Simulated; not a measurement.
The calculation used an electronic-structure code, DFT PBE, scalar-relativistic, plane waves, PAW. The screen uses 420 eV, coarse Γ-centred meshes (up to 0.6 Å⁻¹ on the start cell), Gaussian smearing of 0.2 eV, tolerances of 0.08 eV/Å and 0.8 GPa and 16 steps at most, with the symmetry of each start kept. No spin polarisation. Energies are free energies per atom, good to about 0.1 eV/atom between metallic cells, end volumes are rough, and groups of ends are read at 0.1 Å.

Four unrelaxed guesses for ZrC:

#1.

Space group P3m1 (No. 156). a = 5.410 Å, b = 5.410 Å, c = 4.532 Å, α = 90.00°, β = 90.00°, γ = 120.00°
```json
{"atom": "Zr", "site": "1a", "symmetry": "3m.", "x": "0.0000", "y": "0.0000", "z": "0.4684"}
{"atom": "Zr", "site": "3d", "symmetry": ".m.", "x": "0.5480", "y": "0.4520", "z": "0.6941"}
{"atom": "C", "site": "3d", "symmetry": ".m.", "x": "0.7893", "y": "0.2107", "z": "0.0450"}
{"atom": "C", "site": "1c", "symmetry": "3m.", "x": "0.6667", "y": "0.3333", "z": "0.3066"}
```

#2.

Space group I4_1/amd:1 (No. 141). a = 3.102 Å, b = 3.102 Å, c = 10.609 Å, α = 90.00°, β = 90.00°, γ = 90.00°
```
atom  site  symmetry       x       y       z
  Zr    4a      -4m2  0.0000  0.0000  0.0000
   C    4b      -4m2  0.5000  0.5000  0.0000
```

#3.

Space group R-3m:H (No. 166). a = 2.734 Å, b = 2.734 Å, c = 13.401 Å, α = 90.00°, β = 90.00°, γ = 120.00°
```tsv
atom	site	symmetry	x	y	z
Zr	3a	-3m	0.0000	0.0000	0.0000
C	3b	-3m	0.6667	0.3333	0.8333
```

#4.

Space group P4/mmm (No. 123). a = 3.353 Å, b = 3.353 Å, c = 5.324 Å, α = 90.00°, β = 90.00°, γ = 90.00°
| atom | site | symmetry | x | y | z |
| --- | --- | --- | --- | --- | --- |
| Zr | 1b | 4/mmm | 0.0000 | 0.0000 | 0.5000 |
| Zr | 1d | 4/mmm | 0.5000 | 0.5000 | 0.5000 |
| C | 2h | 4mm | 0.5000 | 0.5000 | 0.1198 |

Question: Which guess ends lowest, and in what structure?

Answer: #3: its symmetry rises from R-3m to Fm-3m. Around Zr lie 6 C at 2.35 Å; C is surrounded by 6 Zr at 2.35 Å.

| guess | start group | E start (eV/atom) | end group | E end (eV/atom) | V start (Å³/atom) | V end (Å³/atom) |
| --- | --- | --- | --- | --- | --- | --- |
| #1 | P3m1 | 4.92 | P-6m2 | 0.64 | 14.4 | 14.6 |
| #2 | I4_1/amd | 1.16 | I4_1/amd | 1.00 | 12.8 | 14.9 |
| #3 | R-3m | 2.59 | Fm-3m | 0.01 | 14.5 | 13.0 |
| #4 | P4/mmm | 3.23 | P4/mmm | 2.19 | 15.0 | 23.3 |

Energies count from the lowest end of the screen. Some structure types and database cells were kept out of the candidates from the start, so a known form may be missing.

Run times: 5 of the runs behind this (PBE cell relaxation; inputs of 2 to 8 atoms) needed 22 s to 2 min of wall time each (median 31 s), on one thread of Arm Neoverse V1. Launch command: `dft run input.yaml --threads 1 --pin off --max-ram 2560MiB --backend cpu --events-out ev --progress --plain --runs-dir out`. The hosts were shared, and the program was a development build.
